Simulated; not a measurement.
Computed with DFT PBE, scalar-relativistic, plane waves, PAW. The screen uses 420 eV, coarse Γ-centred meshes (up to 0.6 Å⁻¹ on the start cell), Gaussian smearing of 0.2 eV, tolerances of 0.08 eV/Å and 0.8 GPa and 16 steps at most, with the symmetry of each start kept. No spin polarisation. Energies are free energies per atom, good to about 0.1 eV/atom between metallic cells, end volumes are rough, and groups of ends are read at 0.1 Å.

The elements of Ti₃AlB₃ can be put on the sites of a database cell of NbZn3Ga3 (R-3m (No. 166)) in more than one way. Two unrelaxed cells with guessed sizes:

First order: Al on the Nb sites, B on the Zn sites and Ti on the Ga sites.

```
CELL_PARAMETERS angstrom
2.40504 1.38855 4.13158
-2.40504 1.38855 4.13158
0.00000 -2.77710 4.13158
ATOMIC_POSITIONS crystal
Ti 0.00000 0.50000 0.50000
Ti 0.50000 0.50000 0.00000
Ti 0.50000 0.00000 0.50000
Al 0.00000 0.00000 0.00000
B 0.50000 0.00000 0.00000
B 0.00000 0.00000 0.50000
B 0.00000 0.50000 0.00000
```

Second order: Al on the Nb sites, Ti on the Zn sites and B on the Ga sites.

```
CELL_PARAMETERS angstrom
2.40504 1.38855 4.13158
-2.40504 1.38855 4.13158
0.00000 -2.77710 4.13158
ATOMIC_POSITIONS crystal
Ti 0.50000 0.00000 0.00000
Ti 0.00000 0.00000 0.50000
Ti 0.00000 0.50000 0.00000
Al 0.00000 0.00000 0.00000
B 0.00000 0.50000 0.50000
B 0.50000 0.50000 0.00000
B 0.50000 0.00000 0.50000
```

Question: Which order of the elements ends lower, and by how much?

Answer: The first ends lower, by about 0.69 eV/atom. Both keep their space group. The first ends at 12.8 Å³/atom with a = 6.093 Å, c = 8.382 Å. Around Ti lie 4 B at 2.25 Å, 4 Ti at 3.05 Å and 2 Al at 3.05 Å; Al has 6 B at 2.25 Å and 6 Ti at 3.05 Å; B has 2 Al at 2.25 Å and 4 Ti at 2.25 Å. The second ends at 14.6 Å³/atom with a = 5.778 Å, c = 10.597 Å. Ti has 2 Al at 2.43 Å, 4 B at 2.43 Å and 4 Ti at 2.89 Å; Al is surrounded by 6 Ti at 2.43 Å and 6 B at 2.89 Å; B has 4 Ti at 2.43 Å, 2 Al at 2.89 Å and 4 B at 2.89 Å. The lowest end of the whole screen lies 0.84 eV/atom under the better of the two.

Both are trial structures, held by their symmetry.

Of two of the runs behind this (PBE cell relaxation; inputs of 7 atoms), the shorter took 18 s of wall time and the longer 24 s, on one thread of Intel Xeon Platinum 8488C (Sapphire Rapids). Launch command: `dft run input.yaml --threads 1 --pin off --max-ram 2560MiB --backend cpu --events-out ev --progress --plain --runs-dir out`. The hosts were shared, so the times are rough. The program was a development build.
